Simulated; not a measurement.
The system is Li3Sb.

```
Li Sb
1.0
     4.85262    0.00000    0.00000
    -2.42631    4.20249    0.00000
     0.00000    0.00000    5.31163
Li Sb
3 1
Direct
  0.00000 0.00000 0.50000
  0.33333 0.66667 0.00000
  0.66667 0.33333 0.00000
  0.00000 0.00000 0.00000
```

The cell was built by a generator and needn't be a form met in nature.

Base run:

```yaml
Program: an electronic-structure code
Functional: PBEsol
Potentials_or_basis: built-in PAW
Cutoff: "420 eV (not typed: the program's choice for these potentials)"
k_mesh: 5 × 5 × 4
Occupations: fermi-dirac, width 0.05 eV
Spin: no spin polarisation
```

Its results: band gap on the k mesh 1.04 eV, indirect (least direct gap 1.22 eV); pressure -0.4 GPa.

**Question.** The run is repeated on the same cell with these changes: functional from PBEsol to PBE. What comes out?

**Answer.** Band gap on the k mesh 1.13 eV, indirect (least direct gap 1.33 eV); pressure 0.0 GPa.

PBE binds less tightly than PBEsol, so the same cell stands under more pressure.

Caveats: the k mesh misses the band edges, so the gap on the mesh is wider than the one along the path; spin-orbit coupling is left out, which moves the levels of the heavy elements; the PAW data sets come from PBE, with cores solved anew for the run's functional, which leaves a small shift of forces and pressure (some runs).

Wall-clock times with 4 atoms in the input: PBE band structure, 3.4 s; PBEsol band structure, 5 s. They ran on 2 threads of Arm Neoverse V2. Launch command: `dft run input.yaml --threads 2 --pin off --max-ram 5632MiB --backend cpu --events-out ev --progress --plain --runs-dir out`. The times give a sense of scale, and aren't a controlled comparison. The hosts were shared, and the program was a development build.
